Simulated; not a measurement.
Calculation for LuP (rocksalt type): DFT, PBE, all-electron LAPW, scalar-relativistic.

The cell comes from a relaxation on PAW files under the same functional, begun from a prototype that needn't be the stable phase.

Command: `dft run input.yaml --threads 1 --pin off --max-ram 2048MiB --backend cpu --events-out ev --progress --plain --runs-dir out` It took 10 s on 1 thread of AMD EPYC 9R45 96-Core Processor (Zen 5), on a shared host, peak memory 0.5 GiB.

```yaml
crystal:
  lattice:
    - [0.0, 2.7625605335, 2.7625605335]
    - [2.7625605335, 0.0, 2.7625605335]
    - [2.7625605335, 2.7625605335, 0.0]
  atoms:
    - { symbol: Lu, position: [0.0, 0.0, 0.0] }
    - { symbol: P, position: [0.5, 0.5, 0.5] }
kpoints:
  mp_grid: { grid: [14, 14, 14] }
  band_path:
    path:
      - [0.0, 0.0, 0.0]
      - [0.5, 0.0, 0.5]
      - [0.625, 0.25, 0.625]
      - [0.375, 0.375, 0.75]
      - [0.0, 0.0, 0.0]
      - [0.5, 0.5, 0.5]
      - [0.5, 0.25, 0.75]
      - [0.5, 0.0, 0.5]
    npoints: 14
scf:
  occupations: { method: fermi_dirac, width: 0.1 }
hamiltonian:
  xc: pbe
  pseudopotentials: { kind: all_electron, lapw: { basis_error: 0.001 } }
output:
  forces: true
  stress: true
  eigenvalues: true
  populations: true
  dos: { projected: true, de: 0.2, e_range: [-14, 8] }
```

Output:

```
Lu: projections on atomic orbitals take those of the free atom 1s2 2s2 2p6 3s2 3p6 3d10 4s2 4p6 4d10 4f14 5s2 5p6 5d1 6s2, of charge +0.00 (hamiltonian.pseudopotentials.projection_atoms)
P: projections on atomic orbitals take those of the free atom 1s2 2s2 2p6 3s2 3p3, of charge +0.00 (hamiltonian.pseudopotentials.projection_atoms)
LAPW: plane waves up to 7.408 Å⁻¹, error target 1.0e-3 eV per atom; small_component_spin mean_spin; P in spheres of 1.167 Å, 13 of its electrons in bands, Dirac shells []; Lu in spheres of 1.596 Å, 35 of its electrons in bands, Dirac shells [] (how accurate: hamiltonian.pseudopotentials.lapw.basis_error, Limitations)
Engine: dft
Pseudopotentials: kind: all_electron
Pseudopotential: Lu, LAPW, valence charge 35, lapw/all_electron/scalar/gaussian/Lu, Koelling and Harmon's equation, gaussian nucleus
Pseudopotential: P, LAPW, valence charge 13, lapw/all_electron/scalar/gaussian/P, Koelling and Harmon's equation, gaussian nucleus
Functional definition: PBE
  parameter kappa = 0.804
  parameter beta = 0.06672455060314922
  exchange = pbe_x(kappa = kappa, mu = beta*pi^2/3)
  correlation = pbe_c(beta = beta)
Crystal: 2 atoms, lattice volume = 42.166 Å³
Basis set: ecut = 209.07107386829617 eV, 283 PW (Γ), exchange–correlation at level 2
Bands: 29, of which v1, the nominal top of the filled ones, is band 24 counted from 1 (23 counted from 0)
Symmetry: 48 space group operations
Space group: Fm-3m (ITA 225), of the structure as read, at distance tolerance 3.5e-5 Å
k-points: 104 of 2744
Non-local potential: Lu, projectors of the file, none
Non-local potential: P, projectors of the file, none
Initial density: superposition of atomic densities (chi_scale 0.1, normalization cell, long waves kept (reshape's long-wave potential 0.00 eV rms))
Initial wavefunctions: plane waves of lowest kinetic energy (no species holds an atomic orbital)
Functional: x = pbe(κ = 0.804, μ = 0.2195149727645171), c = pbe(β = 0.06672455060314922)
iter 1 solved again at ethr=2.89e-3 eV; its pass at ethr=1.00e-1 eV (dr2=1.39e0 eV) is discarded
SCF iter   1: F=—  HF=-405555.670887 eV  |F-HF|=—  |Δ(HF+E_count)|=         —  Δρ=4.10e-2  dr2=1.39e0  ethr=2.89e-3  ⟨swp⟩=2.0  Hψ=19056  notcnv=0
preconditioner: auto → Kerker (q_TF=auto, 2.788 Å⁻¹)  [metal: Δε(μ)=0.173 eV  Ē_g=12.750 eV  σ=0.100 eV  W_gap=0.40  n_scr=14 (ndim 8)  ℏωp=30.3 eV  f_vac=0.000  D(μ)=0.12/eV (n_scr^D=0)]
SCF iter   2: F=—  HF=-405555.301046 eV  |F-HF|=—  |Δ(HF+E_count)|=   3.70e-1  Δρ=2.19e-2  dr2=3.92e-1  ethr=2.89e-3  ⟨swp⟩=2.0  Hψ=8835  notcnv=0
SCF iter   3: F=—  HF=-405555.268779 eV  |F-HF|=—  |Δ(HF+E_count)|=   3.23e-2  Δρ=1.61e-2  dr2=2.19e-1  ethr=8.17e-4  ⟨swp⟩=2.0  Hψ=8858  notcnv=0
SCF iter   4: F=—  HF=-405555.188821 eV  |F-HF|=—  |Δ(HF+E_count)|=   8.00e-2  Δρ=8.57e-3  dr2=5.92e-2  ethr=4.57e-4  ⟨swp⟩=2.0  Hψ=8501  notcnv=0
iter 5 solved again at ethr=2.07e-6 eV; its pass at ethr=1.23e-4 eV (dr2=9.92e-4 eV) is discarded
SCF iter   5: F=—  HF=-405555.191045 eV  |F-HF|=—  |Δ(HF+E_count)|=         —  Δρ=1.39e-3  dr2=9.89e-4  ethr=2.07e-6  ⟨swp⟩=2.0  Hψ=15138  notcnv=0
the basis was enlarged: its passes take 312.2 KiB over the memory plan, 1 of 1 planned eigensolver slots
SCF iter   6: F=—  HF=-405555.191379 eV  |F-HF|=—  |Δ(HF+E_count)|=   3.34e-4  Δρ=6.07e-4  dr2=2.33e-4  ethr=2.06e-6  ⟨swp⟩=2.4  Hψ=8915  notcnv=0
SCF iter   7: F=—  HF=-405555.191401 eV  |F-HF|=—  |Δ(HF+E_count)|=   2.15e-5  Δρ=2.17e-4  dr2=3.33e-5  ethr=4.85e-7  ⟨swp⟩=2.1  Hψ=8864  notcnv=0
SCF iter   8: F=—  HF=-405555.191397 eV  |F-HF|=—  |Δ(HF+E_count)|=   3.75e-6  Δρ=6.84e-5  dr2=2.96e-6  ethr=6.94e-8  ⟨swp⟩=2.0  Hψ=8858  notcnv=0
SCF iter   9: F=—  HF=-405555.191398 eV  |F-HF|=—  |Δ(HF+E_count)|=   7.92e-7  Δρ=2.60e-5  dr2=3.27e-7  ethr=6.17e-9  ⟨swp⟩=2.4  Hψ=8899  notcnv=0
SCF iter  10: F=-405555.191398 eV  HF=-405555.191398 eV  |F-HF|=9.26e-9  |Δ(HF+E_count)|=   1.52e-7  Δρ=5.76e-6  dr2=1.14e-8  ethr=6.81e-10  ⟨swp⟩=3.0  Hψ=9247  notcnv=0
SCF 1 converged in 10 iterations: F = -405555.191398 eV  dr2 = 1.14e-8
NSCF: frozen V_eff on 99 k-points
SCF converged after 10 iterations
Free energy (F): -405555.191398 eV
Harris-Foulkes:  -405555.191398 eV  (|F-HF|=9.26e-9)
Internal energy: -405555.183939 eV  (E = F + TS)
E sigma→0 (E₀):  -405555.187668 eV
Entropy (-TS):   -0.007460 eV (-3.730 meV/atom)
Fermi energy:    13.880341 eV
--- Per-component energies (eV) ---
  E_band       = -2603.630812
  E_kinetic    = 448853.126076
  E_xc         = -8842.533159
  E_electrostatic = -845565.776855  (all electrons and nuclei)
  E_smearing   = -0.007460  (= −TS)
  E_closure    = 0.000000  (closes the sum)
  E_atoms      = -405542.179907  (free atoms, spherical and without spin; not in F)
  Σ components = -405555.191398   (vs F -405555.191398, Δ=0.00e0)
  Basis errors (estimates in eV, not in F): energy 3.5e-4 per atom: plane waves 3.1e-4 (1.7e-4 summed), levels above the bands 3.5e-22, relativity 3.2e-8, radial functions 3.9e-5, core shells 2.0e-7; eigenvalues (radial functions only) 2.2e-6; not estimated: angular momenta, meshes, grids; target (lapw.basis_error) 1.0e-3; muffin-tin radii P 1.167 Å, Lu 1.596 Å
--- Forces (eV/Å), atoms counted from 1 ---
  atom   1  Lu     0.00000000    -0.00000000     0.00000000
  atom   2  P      0.00000000    -0.00000000     0.00000000
  max |Σ_I F_I| component: 2.38e-30 eV/Å
--- Stress (GPa, compression-positive) ---
        0.002755      -0.000000       0.000000
       -0.000000       0.002755      -0.000000
        0.000000      -0.000000       0.002755
  P = ⅓ Tr σ = 0.0028 GPa (0.028 kbar)
--- Band table (eV; the first three rows and the last of 104) ---
  k-point 0: bands = ["-172.5770", "-172.5770", "-172.5770", "-172.5674", "-172.5674", "-153.2157", "-103.6847", "-103.6847", "-103.6847", "-41.8043", "-12.4446", "-12.4446", "-12.4446", "2.7910", "9.3349", "9.3349", "9.3349", "9.3867", "9.4411", "9.4411", "9.4411", "14.4416", "14.4416", "14.4416", "15.4935", "15.4935", "15.4935", "16.3243", "16.3243"]
  k-point 1: bands = ["-172.5770", "-172.5770", "-172.5770", "-172.5674", "-172.5674", "-153.2157", "-103.6847", "-103.6847", "-103.6847", "-41.8041", "-12.4538", "-12.4455", "-12.4455", "2.8630", "9.3322", "9.3380", "9.3380", "9.3878", "9.4389", "9.4389", "9.4412", "13.8435", "14.0813", "14.0813", "15.6419", "15.6419", "15.7495", "16.7288", "16.7288"]
  k-point 2: bands = ["-172.5770", "-172.5770", "-172.5770", "-172.5674", "-172.5674", "-153.2157", "-103.6847", "-103.6847", "-103.6847", "-41.8033", "-12.4797", "-12.4483", "-12.4483", "3.0729", "9.3242", "9.3473", "9.3473", "9.3911", "9.4330", "9.4330", "9.4414", "12.8047", "13.4632", "13.4632", "15.9400", "15.9400", "15.9883", "17.6192", "17.6192"]
  k-point 103: bands = ["-172.5770", "-172.5770", "-172.5770", "-172.5674", "-172.5674", "-153.2157", "-103.6847", "-103.6847", "-103.6847", "-41.7972", "-12.5629", "-12.5425", "-12.5113", "4.5651", "9.3557", "9.3849", "9.3969", "9.4165", "9.4178", "9.4262", "9.4383", "11.0554", "11.3158", "11.3653", "16.4778", "17.4731", "17.7140", "19.6226", "19.6896"]
--- Löwdin populations: 2 sites ---
  site symbol       q [e]
     0     Lu     70.5785
     1      P     15.3770
  spilling = 0.000518 (of n_electrons = 86.000000)
```

populations.tsv:

```
# site	symbol	l	j	q
# orbitals = lowdin
# n_electrons = 86.000000
# spilling = 0.000518
# projection_atom_Lu: 1s2 2s2 2p6 3s2 3p6 3d10 4s2 4p6 4d10 4f14 5s2 5p6 5d1 6s2
# projection_atom_P: 1s2 2s2 2p6 3s2 3p3
0	Lu	0_1S	-	2.000000
0	Lu	0_2S	-	1.999988
0	Lu	0_3S	-	1.999841
0	Lu	0_4S	-	1.998339
0	Lu	0_5S	-	1.969755
0	Lu	0_6S	-	0.467756
0	Lu	1_2P	-	6.000000
0	Lu	1_3P	-	5.999999
0	Lu	1_4P	-	5.999947
0	Lu	1_5P	-	5.990721
0	Lu	2_3D	-	10.000000
0	Lu	2_4D	-	9.999965
0	Lu	2_5D	-	2.165691
0	Lu	3_4F	-	13.986513
1	P	0_1S	-	1.999803
1	P	0_2S	-	1.985626
1	P	0_3S	-	1.440982
1	P	1_2P	-	5.997979
1	P	1_3P	-	3.952580
```

Next run (volume at 0.95 of the series' base cell), as changes to the input before:

```diff
   lattice:
-    - [0.0, 2.7625605335, 2.7625605335]
-    - [2.7625605335, 0.0, 2.7625605335]
-    - [2.7625605335, 2.7625605335, 0.0]
+    - [0.0, 2.7157284264, 2.7157284264]
+    - [2.7157284264, 0.0, 2.7157284264]
+    - [2.7157284264, 2.7157284264, 0.0]
   atoms:
   mp_grid: { grid: [14, 14, 14] }
-  band_path:
-    path:
-      - [0.0, 0.0, 0.0]
-      - [0.5, 0.0, 0.5]
-      - [0.625, 0.25, 0.625]
-      - [0.375, 0.375, 0.75]
-      - [0.0, 0.0, 0.0]
-      - [0.5, 0.5, 0.5]
-      - [0.5, 0.25, 0.75]
-      - [0.5, 0.0, 0.5]
-    npoints: 14
 scf:
   populations: true
-  dos: { projected: true, de: 0.2, e_range: [-14, 8] }
```

Results part of the output:

```
SCF 1 converged in 10 iterations: F = -405555.160075 eV  dr2 = 9.13e-9
SCF converged after 10 iterations
Free energy (F): -405555.160075 eV
Harris-Foulkes:  -405555.160075 eV  (|F-HF|=3.78e-9)
Internal energy: -405555.152091 eV  (E = F + TS)
E sigma→0 (E₀):  -405555.156083 eV
Entropy (-TS):   -0.007984 eV (-3.992 meV/atom)
Fermi energy:    14.708007 eV
--- Per-component energies (eV) ---
  E_band       = -2558.088224
  E_kinetic    = 448856.879015
  E_xc         = -8843.387990
  E_electrostatic = -845568.643116  (all electrons and nuclei)
  E_smearing   = -0.007984  (= −TS)
  E_closure    = 0.000000  (closes the sum)
  E_atoms      = -405542.179907  (free atoms, spherical and without spin; not in F)
  Σ components = -405555.160075   (vs F -405555.160075, Δ=0.00e0)
  Basis errors (estimates in eV, not in F): energy 3.6e-4 per atom: plane waves 3.2e-4 (1.7e-4 summed), levels above the bands 2.0e-24, relativity 2.8e-8, radial functions 4.5e-5, core shells 3.4e-7; eigenvalues (radial functions only) 2.4e-6; not estimated: angular momenta, meshes, grids; target (lapw.basis_error) 1.0e-3; muffin-tin radii P 1.148 Å, Lu 1.568 Å
--- Forces (eV/Å), atoms counted from 1 ---
  atom   1  Lu     0.00000000     0.00000000    -0.00000000
  atom   2  P      0.00000000    -0.00000000     0.00000000
  max |Σ_I F_I| component: 2.79e-30 eV/Å
--- Stress (GPa, compression-positive) ---
        4.958333       0.000000       0.000000
        0.000000       4.958333      -0.000000
        0.000000      -0.000000       4.958333
  P = ⅓ Tr σ = 4.9583 GPa (49.583 kbar)
--- Band table (eV; the first three rows and the last of 104) ---
  k-point 0: bands = ["-171.5655", "-171.5655", "-171.5655", "-171.5568", "-171.5568", "-152.3436", "-102.8099", "-102.8099", "-102.8099", "-40.7693", "-11.4198", "-11.4198", "-11.4198", "3.4133", "10.3301", "10.3301", "10.3301", "10.3978", "10.4601", "10.4601", "10.4601", "15.3925", "15.3925", "15.3925", "16.3030", "16.3030", "16.3030", "17.1954", "17.1954"]
  k-point 1: bands = ["-171.5655", "-171.5655", "-171.5655", "-171.5568", "-171.5568", "-152.3436", "-102.8099", "-102.8099", "-102.8099", "-40.7689", "-11.4314", "-11.4210", "-11.4210", "3.4916", "10.3263", "10.3336", "10.3336", "10.3991", "10.4575", "10.4575", "10.4602", "14.7508", "14.9838", "14.9838", "16.4657", "16.4657", "16.6083", "17.6454", "17.6454"]
  k-point 2: bands = ["-171.5655", "-171.5655", "-171.5655", "-171.5568", "-171.5568", "-152.3436", "-102.8099", "-102.8099", "-102.8099", "-40.7679", "-11.4639", "-11.4244", "-11.4244", "3.7201", "10.3145", "10.3442", "10.3442", "10.4029", "10.4504", "10.4504", "10.4605", "13.6771", "14.3148", "14.3148", "16.7805", "16.7805", "16.8840", "18.6039", "18.6039"]
  k-point 103: bands = ["-171.5655", "-171.5655", "-171.5655", "-171.5568", "-171.5568", "-152.3436", "-102.8099", "-102.8099", "-102.8099", "-40.7597", "-11.5666", "-11.5412", "-11.5029", "5.3167", "10.3462", "10.3908", "10.4065", "10.4301", "10.4319", "10.4449", "10.4541", "11.8420", "12.1121", "12.1472", "17.3849", "18.5183", "18.6861", "20.7452", "20.8516"]
--- Löwdin populations: 2 sites ---
  site symbol       q [e]
     0     Lu     70.6489
     1      P     15.3082
  spilling = 0.000498 (of n_electrons = 86.000000)
```

Next run (volume at 0.85 of the series' base cell), as changes to the input before:

```diff
   lattice:
-    - [0.0, 2.7157284264, 2.7157284264]
-    - [2.7157284264, 0.0, 2.7157284264]
-    - [2.7157284264, 2.7157284264, 0.0]
+    - [0.0, 2.6168858467, 2.6168858467]
+    - [2.6168858467, 0.0, 2.6168858467]
+    - [2.6168858467, 2.6168858467, 0.0]
   atoms:
```

Results part of the output:

```
SCF 1 converged in 10 iterations: F = -405554.856898 eV  dr2 = 6.39e-9
SCF converged after 10 iterations
Free energy (F): -405554.856898 eV
Harris-Foulkes:  -405554.856898 eV  (|F-HF|=4.07e-10)
Internal energy: -405554.848022 eV  (E = F + TS)
E sigma→0 (E₀):  -405554.852460 eV
Entropy (-TS):   -0.008876 eV (-4.438 meV/atom)
Fermi energy:    16.668626 eV
--- Per-component energies (eV) ---
  E_band       = -2454.239254
  E_kinetic    = 448865.986936
  E_xc         = -8845.336402
  E_electrostatic = -845575.498556  (all electrons and nuclei)
  E_smearing   = -0.008876  (= −TS)
  E_closure    = 0.000000  (closes the sum)
  E_atoms      = -405542.179907  (free atoms, spherical and without spin; not in F)
  Σ components = -405554.856898   (vs F -405554.856898, Δ=0.00e0)
  Basis errors (estimates in eV, not in F): energy 3.6e-4 per atom: plane waves 3.2e-4 (1.7e-4 summed), levels above the bands 1.3e-29, relativity 3.2e-8, radial functions 3.9e-5, core shells 1.1e-6; eigenvalues (radial functions only) 2.4e-6; not estimated: angular momenta, meshes, grids; target (lapw.basis_error) 1.0e-3; muffin-tin radii P 1.109 Å, Lu 1.508 Å
--- Forces (eV/Å), atoms counted from 1 ---
  atom   1  Lu    -0.00000000     0.00000000     0.00000000
  atom   2  P      0.00000000    -0.00000000    -0.00000000
  max |Σ_I F_I| component: 1.40e-30 eV/Å
--- Stress (GPa, compression-positive) ---
       19.234105      -0.000000       0.000000
       -0.000000      19.234105       0.000000
        0.000000       0.000000      19.234105
  P = ⅓ Tr σ = 19.2341 GPa (192.341 kbar)
--- Band table (eV; the first three rows and the last of 104) ---
  k-point 0: bands = ["-169.2827", "-169.2827", "-169.2827", "-169.2768", "-169.2768", "-150.3269", "-100.7871", "-100.7871", "-100.7871", "-38.4221", "-9.0907", "-9.0907", "-9.0907", "4.8884", "12.5700", "12.5700", "12.5700", "12.6809", "12.7642", "12.7642", "12.7642", "17.6403", "17.6403", "17.6403", "18.1607", "18.1607", "18.1607", "19.1947", "19.1947"]
  k-point 1: bands = ["-169.2827", "-169.2827", "-169.2827", "-169.2768", "-169.2768", "-150.3269", "-100.7871", "-100.7871", "-100.7871", "-38.4215", "-9.1096", "-9.0925", "-9.0925", "4.9826", "12.5631", "12.5743", "12.5743", "12.6826", "12.7603", "12.7603", "12.7643", "16.8564", "17.0911", "17.0911", "18.3638", "18.3638", "18.6173", "19.7715", "19.7715"]
  k-point 2: bands = ["-169.2827", "-169.2827", "-169.2827", "-169.2768", "-169.2768", "-150.3269", "-100.7871", "-100.7871", "-100.7871", "-38.4196", "-9.1620", "-9.0976", "-9.0976", "5.2570", "12.5399", "12.5874", "12.5874", "12.6873", "12.7499", "12.7499", "12.7647", "15.7118", "16.3040", "16.3040", "18.7127", "18.7127", "18.9684", "20.8929", "20.8929"]
  k-point 103: bands = ["-169.2827", "-169.2827", "-169.2827", "-169.2768", "-169.2768", "-150.3269", "-100.7871", "-100.7871", "-100.7871", "-38.4045", "-9.3213", "-9.2810", "-9.2219", "7.0837", "12.5521", "12.6585", "12.6845", "12.7203", "12.7231", "12.7489", "12.7494", "13.7182", "13.9989", "14.0132", "19.4983", "20.9342", "20.9373", "23.3318", "23.5393"]
--- Löwdin populations: 2 sites ---
  site symbol       q [e]
     0     Lu     70.8152
     1      P     15.1430
  spilling = 0.000486 (of n_electrons = 86.000000)
```

Next run (volume at 0.75 of the series' base cell), as changes to the input before:

```diff
   lattice:
-    - [0.0, 2.6168858467, 2.6168858467]
-    - [2.6168858467, 0.0, 2.6168858467]
-    - [2.6168858467, 2.6168858467, 0.0]
+    - [0.0, 2.5099528172, 2.5099528172]
+    - [2.5099528172, 0.0, 2.5099528172]
+    - [2.5099528172, 2.5099528172, 0.0]
   atoms:
```

Command: `dft run input.yaml --threads 1 --pin off --max-ram 2048MiB --backend cpu --events-out ev --progress --plain --runs-dir out` It took 10 s on 1 thread of AMD EPYC 9R45 96-Core Processor (Zen 5) (shared host), peak memory 0.54 GiB.

Results part of the output:

```
SCF 1 converged in 10 iterations: F = -405554.068871 eV  dr2 = 1.54e-8
SCF converged after 10 iterations
Free energy (F): -405554.068871 eV
Harris-Foulkes:  -405554.068871 eV  (|F-HF|=6.98e-9)
Internal energy: -405554.058515 eV  (E = F + TS)
E sigma→0 (E₀):  -405554.063693 eV
Entropy (-TS):   -0.010357 eV (-5.178 meV/atom)
Fermi energy:    19.179861 eV
--- Per-component energies (eV) ---
  E_band       = -4324.184148
  E_kinetic    = 448877.889629
  E_xc         = -8847.699898
  E_electrostatic = -845584.248245  (all electrons and nuclei)
  E_smearing   = -0.010357  (= −TS)
  E_closure    = 0.000000  (closes the sum)
  E_atoms      = -405542.179907  (free atoms, spherical and without spin; not in F)
  Σ components = -405554.068871   (vs F -405554.068871, Δ=0.00e0)
  Basis errors (estimates in eV, not in F): energy 3.5e-4 per atom: plane waves 3.1e-4 (1.7e-4 summed), levels above the bands 6.2e-44, relativity 4.1e-8, radial functions 4.2e-5, core shells 4.3e-8; eigenvalues (radial functions only) 1.9e-6; not estimated: angular momenta, meshes, grids; target (lapw.basis_error) 1.0e-3; muffin-tin radii P 1.068 Å, Lu 1.442 Å
--- Forces (eV/Å), atoms counted from 1 ---
  atom   1  Lu    -0.00000000     0.00000000     0.00000000
  atom   2  P      0.00000000    -0.00000000     0.00000000
  max |Σ_I F_I| component: 1.97e-30 eV/Å
--- Stress (GPa, compression-positive) ---
       42.616380      -0.000000       0.000000
       -0.000000      42.616380       0.000000
        0.000000       0.000000      42.616380
  P = ⅓ Tr σ = 42.6164 GPa (426.164 kbar)
--- Band table (eV; the first three rows and the last of 104) ---
  k-point 0: bands = ["-332.6042", "-332.6042", "-332.6042", "-166.5631", "-166.5631", "-166.5631", "-166.5621", "-166.5621", "-147.8354", "-98.2887", "-98.2887", "-98.2887", "-35.6084", "-6.2845", "-6.2845", "-6.2845", "6.7881", "15.2308", "15.2308", "15.2308", "15.4020", "15.5172", "15.5172", "15.5172", "20.4363", "20.4363", "20.4363", "20.5030", "20.5030", "20.5030", "21.6435", "21.6435", "26.7193"]
  k-point 1: bands = ["-332.6042", "-332.6042", "-332.6042", "-166.5631", "-166.5631", "-166.5631", "-166.5621", "-166.5621", "-147.8354", "-98.2887", "-98.2887", "-98.2887", "-35.6072", "-6.3162", "-6.2874", "-6.2874", "6.9047", "15.2191", "15.2353", "15.2353", "15.4039", "15.5113", "15.5113", "15.5174", "19.4342", "19.7042", "19.7042", "20.7122", "20.7122", "21.1854", "22.4305", "22.4305", "27.0705"]
  k-point 2: bands = ["-332.6042", "-332.6042", "-332.6042", "-166.5631", "-166.5631", "-166.5631", "-166.5621", "-166.5621", "-147.8354", "-98.2887", "-98.2887", "-98.2887", "-35.6036", "-6.4036", "-6.2954", "-6.2954", "7.2427", "15.1785", "15.2495", "15.2495", "15.4096", "15.4956", "15.4956", "15.5179", "18.2415", "18.7888", "18.7888", "21.0864", "21.0864", "21.5927", "23.7544", "23.7544", "27.9520"]
  k-point 103: bands = ["-332.6042", "-332.6042", "-332.6042", "-166.5631", "-166.5631", "-166.5631", "-166.5621", "-166.5621", "-147.8354", "-98.2887", "-98.2887", "-98.2887", "-35.5746", "-6.6568", "-6.5913", "-6.4983", "9.3251", "15.1176", "15.3589", "15.3998", "15.4529", "15.4571", "15.4887", "15.5021", "16.1411", "16.3594", "16.4801", "22.1530", "23.7234", "23.9360", "26.5124", "26.8726", "31.5430"]
--- Löwdin populations: 2 sites ---
  site symbol       q [e]
     0     Lu     71.0246
     1      P     14.9306
  spilling = 0.000521 (of n_electrons = 86.000000)
```

Spin–orbit coupling is left out, which matters for the heavy atoms. The structure type is held throughout; the real material can change phase at far lower pressure.
